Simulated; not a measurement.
Level of theory: DFT PBE, scalar-relativistic, plane waves, PAW. All cells share a 420 eV cutoff and Γ-centred k meshes spaced at most about 0.3 Å⁻¹ (about 0.25 or finer for metals, 2π included). Cells run with spin keep no moment; the others have no spin polarisation.

Temperature and zero-point effects are left out.

Question: Order these relaxed structures of Ti2PdS2 by energy, lowest first, with the energy over the lowest of them.
A.

```
CELL_PARAMETERS angstrom
3.20377 0.00000 0.00000
0.00000 3.20377 0.00000
0.00000 0.00000 9.34860
ATOMIC_POSITIONS crystal
Ti 0.00000 0.00000 0.81712
Ti 0.00000 0.00000 0.18288
Pd 0.50000 0.50000 0.00000
S 0.50000 0.50000 0.71365
S 0.50000 0.50000 0.28635
```

B.

```
CELL_PARAMETERS angstrom
6.84449 0.00000 0.00000
0.00000 6.84449 0.00000
0.00000 0.00000 3.11346
ATOMIC_POSITIONS crystal
Ti 0.35322 0.14678 0.50000
Ti 0.64679 0.85321 0.50000
Ti 0.14678 0.64679 0.50000
Ti 0.85321 0.35322 0.50000
Pd 0.00000 0.00000 0.00000
Pd 0.50000 0.50000 0.00000
S 0.35236 0.85236 0.00000
S 0.64764 0.14764 0.00000
S 0.14764 0.35236 0.00000
S 0.85236 0.64764 0.00000
```

C.

```
CELL_PARAMETERS angstrom
-1.64110 1.64110 7.17457
1.64110 -1.64110 7.17457
1.64110 1.64110 -7.17457
ATOMIC_POSITIONS crystal
Ti 0.61986 0.61986 0.00000
Ti 0.38014 0.38014 0.00000
Pd 0.00000 0.00000 0.00000
S 0.17637 0.17637 0.00000
S 0.82363 0.82363 0.00000
```

Answer: C (0 meV/atom), A (31 meV/atom), B (46 meV/atom). Forms: C I4/mmm; A P4/mmm; B P4/mbm. Counting S atoms around Pd and Ti (those within 1.25 times the shortest such distance or 1.15 times the sum of covalent radii; a plus sign parts nearer from farther groups): C has Ti 4+1, Pd 2; A has Ti 4, Pd 2; B has Ti 6, Pd 4. All come from invented guesses.

For metals, differences of a few meV/atom aren't resolved. Weakly bound directions are ill-defined at this level, which has no dispersion term (P4/mmm), and this can change margins and order among such cells. Cells relaxed within their symmetry can be saddle points. Some structure types and database cells were kept out of the candidates from the start, so a known form may be missing.
